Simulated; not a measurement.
## SnS₂ at a changed volume — ³³S NMR of the central transition

Cell: a structure deposited in the COD, relaxed with PBE at fixed cell and then changed (volume scaled by 0.96, ions relaxed).

```
Sn S
1.0
     3.55628    0.00000    0.00000
    -1.77814    3.07983    0.00000
     0.00000    0.00000    5.38621
Sn S
1 2
Direct
  0.00000 0.00000 0.00000
  0.66667 0.33333 0.72341
  0.33333 0.66667 0.27659
```

Atom numbers follow the list; atoms alike are taken as one site, whose name carries the number of the first.

The numbers come from a DFT calculation (PBE, plane waves and PAW, scalar-relativistic, 420 eV cutoff, Γ-centred 14×14×8 k-points, Fermi–Dirac smearing 0.02 eV).

³³S has I = 3/2 and Q = -69.40 mb (Pyykkö 2018); at 21.1 T its Larmor frequency is ν₀ = 69.0 MHz. Only the quadrupole interaction is simulated: positions count from each site's isotropic chemical shift, and J coupling is left out, as are shift anisotropy and dipolar coupling, which fast spinning averages.

Simulated pattern of one S site (fast magic-angle spinning, Gaussian broadening 0.8 kHz):

```json
{"offset (kHz)": "-16.87", "height": "0"}
{"offset (kHz)": "-16.47", "height": "1"}
{"offset (kHz)": "-16.08", "height": "3"}
{"offset (kHz)": "-15.68", "height": "5"}
{"offset (kHz)": "-15.29", "height": "5"}
{"offset (kHz)": "-14.89", "height": "5"}
{"offset (kHz)": "-14.49", "height": "6"}
{"offset (kHz)": "-14.10", "height": "6"}
{"offset (kHz)": "-13.70", "height": "6"}
{"offset (kHz)": "-13.30", "height": "6"}
{"offset (kHz)": "-12.91", "height": "6"}
{"offset (kHz)": "-12.51", "height": "6"}
{"offset (kHz)": "-12.12", "height": "6"}
{"offset (kHz)": "-11.72", "height": "6"}
{"offset (kHz)": "-11.32", "height": "7"}
{"offset (kHz)": "-10.93", "height": "9"}
{"offset (kHz)": "-10.53", "height": "27"}
{"offset (kHz)": "-10.13", "height": "65"}
{"offset (kHz)": "-9.74", "height": "77"}
{"offset (kHz)": "-9.34", "height": "62"}
{"offset (kHz)": "-8.95", "height": "50"}
{"offset (kHz)": "-8.55", "height": "45"}
{"offset (kHz)": "-8.15", "height": "42"}
{"offset (kHz)": "-7.76", "height": "40"}
{"offset (kHz)": "-7.36", "height": "39"}
{"offset (kHz)": "-6.96", "height": "39"}
{"offset (kHz)": "-6.57", "height": "38"}
{"offset (kHz)": "-6.17", "height": "38"}
{"offset (kHz)": "-5.78", "height": "39"}
{"offset (kHz)": "-5.38", "height": "40"}
{"offset (kHz)": "-4.98", "height": "42"}
{"offset (kHz)": "-4.59", "height": "44"}
{"offset (kHz)": "-4.19", "height": "48"}
{"offset (kHz)": "-3.79", "height": "53"}
{"offset (kHz)": "-3.40", "height": "62"}
{"offset (kHz)": "-3.00", "height": "81"}
{"offset (kHz)": "-2.60", "height": "100"}
{"offset (kHz)": "-2.21", "height": "71"}
{"offset (kHz)": "-1.81", "height": "20"}
{"offset (kHz)": "-1.42", "height": "2"}
```

Question: Which |C_Q| and η does the pattern imply?

Answer: The pattern spans 13.9 kHz before broadening and its centre of gravity is at -6.47 kHz, which fixes P_Q; the places of the horns and steps fix η. That gives P_Q = 4.23 MHz, |C_Q| = 4.23 MHz and η = 0.00. The sign of C_Q can't be read from the pattern.

An axis of threefold or higher order runs through S, so V_zz lies along it and η is zero.

Without spin–orbit coupling (the program notes it for Sn) the gradients can shift by some per cent, and by up to a factor of two, as the program warns. At this changed cell the PBE pressure is 11 GPa.

The run behind this (3 atoms in its input) took 16 s of wall time on one thread of Intel Xeon 6975P-C (Granite Rapids), with a peak memory of 0.55 GiB. Command: `dft run input.yaml --threads 1 --pin off --max-ram 3072MiB --backend cpu --events-out ev --progress --plain --runs-dir out`. The host was shared with other jobs. The program was a development build.
